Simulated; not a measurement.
## Slab of fcc Pt (110), 5 layers

The slab is cut from the fcc crystal, the stable phase, as relaxed on PAW files (15.31 Å³/atom), with 16 Å of vacuum and a dipole correction:

```yaml
crystal:
  lattice:
    - [2.78713, 0.00000, 0.00000]
    - [0.00000, 3.94160, 0.00000]
    - [0.00000, 0.00000, 21.57430]
  atoms:
    - { symbol: Pt, position: [0.00000, 0.00000, 0.37081] }
    - { symbol: Pt, position: [0.50000, 0.50000, 0.43541] }
    - { symbol: Pt, position: [0.00000, 0.00000, 0.50000] }
    - { symbol: Pt, position: [0.50000, 0.50000, 0.56459] }
    - { symbol: Pt, position: [0.00000, 0.00000, 0.62919] }
```

Level of theory: DFT with r²SCAN, scalar-relativistic, in the program; a Γ-centred 13×9×1 k mesh, Fermi–Dirac smearing of 0.1 eV, no spin polarisation. LAPW: all electrons, basis error target 1 meV/atom; PAW: frozen-core files, cutoff 500 eV.

The bulk energy comes from a cell in the slab's orientation on a 13×9×13 mesh. The surface energy is (E(slab) − N·E(bulk))/2A at zero smearing, the mean of both faces; thin slabs carry quantum-size effects.

Spin–orbit coupling is left out, which matters for the heavy atoms. The PAW files were made under PBE.

Problem. As cut, the LAPW slab lies 3.092 eV above 5 atoms of bulk. What surface energy is that?

Solution. Over two faces of 10.99 Å² it is 140.7 meV/Å², and times 16.02 J/m² per eV/Å² that gives γ = 2.255 J/m².

Problem. What do relaxation and the other method give, and what work function comes out?

Solution. 

```json
{"method": "LAPW", "γ as cut (J/m²)": "2.255", "γ relaxed (J/m²)": "2.048", "Φ as cut (eV)": "5.28", "Φ relaxed (eV)": "5.06"}
{"method": "PAW", "γ as cut (J/m²)": "2.254", "γ relaxed (J/m²)": "2.046", "Φ as cut (eV)": "5.28", "Φ relaxed (eV)": "5.06"}
```

Problem. How do the spacings between the planes relax?

Solution. From the bottom face up: d12 -18.2 % of 1.394 Å, d23 +7.3 % of 1.394 Å, d34 +7.3 % of 1.394 Å, d45 -18.2 % of 1.394 Å.

Problem. What changes if the images along the normal are cut off in place of the dipole correction?

Solution. LAPW then gives: no gap, work function 5.06 eV; PAW: no gap, work function 5.06 eV.

Problem. What changes if the vacuum is set to 7 Å?

Solution. LAPW then gives: no gap, work function 5.13 eV; PAW: no gap, work function 4.98 (top) and 5.02 (bottom) eV. The program warns that the vacuum is too thin.

Problem. A 4f core hole is made on one atom of each kind in every 1×1 cell (PAW hole dataset, neutral cell, valence without spin). What does it cost by layer?

Solution. layer 1 71.94 eV, layer 2 72.32 eV, layer 3 72.50 eV. Shifts between layers mean more than the absolute values, and a whole layer of holes screens otherwise than one hole.

Problem. In the relaxed 1×1 cell, replace the outer, then the middle Pt by Au, which changes a whole layer. What shift does this Z+1 picture give?

Solution. E(outer) − E(middle) = -0.54 eV by LAPW and -0.54 eV by PAW; a positive value puts the surface line at higher binding energy.

Timing: 15 timed runs behind this (inputs of 2 to 5 atoms) needed 2.6 s to 5.4 min of wall time each (median 90 s), on 2 threads of Intel Xeon 6975P-C (Granite Rapids). Launch command: `dft run input.yaml --threads 2 --pin off --max-ram 4096MiB --backend cpu --events-out ev --progress --plain --runs-dir out`. The hosts were shared, so the times are rough. The program was a development build.
